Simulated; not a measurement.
# A trial form of Ta5Si

The calculation used an electronic-structure code, DFT PBE, scalar-relativistic, plane waves, PAW. Cutoff 420 eV, Gaussian smearing, Γ-centred meshes. Cell and atoms relax first on a coarse mesh, the cell is then made exact in the group found at 0.06 to 0.08 Å, and last on a converged mesh; the steps can't lower the symmetry of their start. No spin polarisation.

This trial cell of Ta5Si was written down by chemical analogy (P4/mmm, No. 123). Its size is a guess.

Space group P4/mmm (No. 123). a = 3.200 Å, b = 3.200 Å, c = 9.500 Å, α = 90.00°, β = 90.00°, γ = 90.00°
```csv
atom,site,symmetry,x,y,z
Ta,2h,4mm,0.5000,0.5000,0.1667
Ta,2g,4mm,0.0000,0.0000,0.3333
Ta,1d,4/mmm,0.5000,0.5000,0.5000
Si,1a,4/mmm,0.0000,0.0000,0.0000
```

The zero of energy is the elements' standard structures at the same level; no fitted shifts are applied.

Question: What does it relax into?

Answer: The symmetry stays P4/mmm (No. 123). The volume per atom grows by 7.2 %, from 16.2 to 17.4 Å³. The shortest distance goes from 2.76 Å (Ta–Si and Ta–Ta) to 2.76 Å (Ta–Si). Conventional cell: a = 3.372 Å, c = 9.172 Å. Around Ta on a site of symmetry 4mm lie 4 Si at 2.76 Å, 5 Ta at 2.77–2.85 Å, 1 Ta at 3.20 Å and 4 Ta at 3.37 Å; Ta on a second site of symmetry 4mm is surrounded by 8 Ta at 2.85–2.90 Å, 1 Si at 2.94 Å and 5 Ta at 3.29–3.37 Å; Ta on a site of symmetry 4/mmm has 8 Ta at 2.90 Å and 6 Ta at 3.20–3.37 Å; Si has 8 Ta at 2.76 Å, 2 Ta at 2.94 Å and 4 Si at 3.37 Å.

```
Ta Si
1.0
     3.37167    0.00000    0.00000
     0.00000    3.37167    0.00000
     0.00000    0.00000    9.17216
Ta Si
5 1
Direct
  0.50000 0.50000 0.15092
  0.00000 0.00000 0.32058
  0.50000 0.50000 0.84908
  0.00000 0.00000 0.67942
  0.50000 0.50000 0.50000
  0.00000 0.00000 0.00000
```

Question: Give its energy and gap.

Answer: The formation energy is −0.20 eV/atom and the gap on the 10×10×4 mesh of the 6-atom cell is 0 eV (a metal).

A negative formation energy is needed for stability but isn't enough: competing phases decide.

The last run used Gaussian smearing of 0.10 eV. These runs have no spin–orbit coupling, which can matter for Ta. The cell is a metal run without spin; a magnetic state may lie lower. A later test with randomly moved atoms came back to the same energy, though modes that don't fit the test's cell weren't probed.

Cost: of two of the runs behind this (PBE cell relaxation; inputs of 6 atoms), the shorter needed 13 s of wall time and the longer 64 s, on one thread of Intel Xeon Platinum 8488C (Sapphire Rapids). Launch command: `dft run input.yaml --threads 1 --pin off --max-ram 2560MiB --backend cpu --events-out ev --progress --plain --runs-dir out`. The hosts were shared, and the program was a development build.
